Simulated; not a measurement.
Computed with DFT PBE, scalar-relativistic, plane waves, PAW. Cutoff 420 eV, Γ-centred meshes of about 0.25 Å⁻¹ or finer for metals and 0.3 Å⁻¹ for insulators (2π included), Gaussian smearing. No spin polarisation.

Temperature and zero-point effects are left out.

Two forms of Ge5W2 were relaxed alike.

A.

```cif
data_structure
_symmetry_space_group_name_H-M 'I4/mmm'
_symmetry_Int_Tables_number 139
_cell_length_a 3.3209
_cell_length_b 3.3209
_cell_length_c 21.9584
_cell_angle_alpha 90.000
_cell_angle_beta 90.000
_cell_angle_gamma 90.000
_cell_volume 242.17
loop_
_atom_site_label
_atom_site_type_symbol
_atom_site_symmetry_multiplicity
_atom_site_Wyckoff_symbol
_atom_site_fract_x
_atom_site_fract_y
_atom_site_fract_z
_atom_site_occupancy
Ge1 Ge 4 e 0.00000 0.00000 0.15702 1
Ge2 Ge 2 a 0.00000 0.00000 0.00000 1
Ge3 Ge 4 e 0.50000 0.50000 0.08178 1
W1 W 4 e 0.50000 0.50000 0.21244 1
```

B.

```cif
data_structure
_symmetry_space_group_name_H-M 'P-3m1'
_symmetry_Int_Tables_number 164
_cell_length_a 4.0130
_cell_length_b 4.0130
_cell_length_c 9.7433
_cell_angle_alpha 90.000
_cell_angle_beta 90.000
_cell_angle_gamma 120.000
_cell_volume 135.88
loop_
_atom_site_label
_atom_site_type_symbol
_atom_site_symmetry_multiplicity
_atom_site_Wyckoff_symbol
_atom_site_fract_x
_atom_site_fract_y
_atom_site_fract_z
_atom_site_occupancy
Ge1 Ge 1 b 0.00000 0.00000 0.50000 1
Ge2 Ge 2 d 0.33333 0.66667 0.64868 1
Ge3 Ge 2 d 0.33333 0.66667 0.20126 1
W1 W 2 d 0.33333 0.66667 0.93255 1
```

Question: Which would you expect to be lower, and how large is the difference?

Answer: A is lower, by 75 meV/atom. A has space group I4/mmm (No. 139), 17.3 Å³/atom and no gap on its mesh; B has space group P-3m1 (No. 164), 19.4 Å³/atom and no gap. Counting Ge atoms around W (those within 1.25 times the shortest such distance or 1.15 times the sum of covalent radii, 1.27 where that leaves under three), A has W 6 and B has W 5. The denser one is the lower, and pressure would at first widen the difference. Even the lower one lies +0.28 eV/atom against the reference forms of the elements (uncorrected), so neither is stable at this level. Both come from trial cells of a structure search.

Spin–orbit coupling, which can matter for W, is left out. With atoms moved at random, B came back. A had no clear such test and can be a saddle point.

Timing: of two of the runs behind this (PBE cell relaxation; inputs of 7 atoms), the shorter needed 4.2 min of wall time and the longer 8.4 min, on one thread of Arm Neoverse V2. Launch command: `dft run input.yaml --threads 1 --pin off --max-ram 2560MiB --backend cpu --events-out ev --progress --plain --runs-dir out`. The hosts were shared with other jobs. The program was a development build.
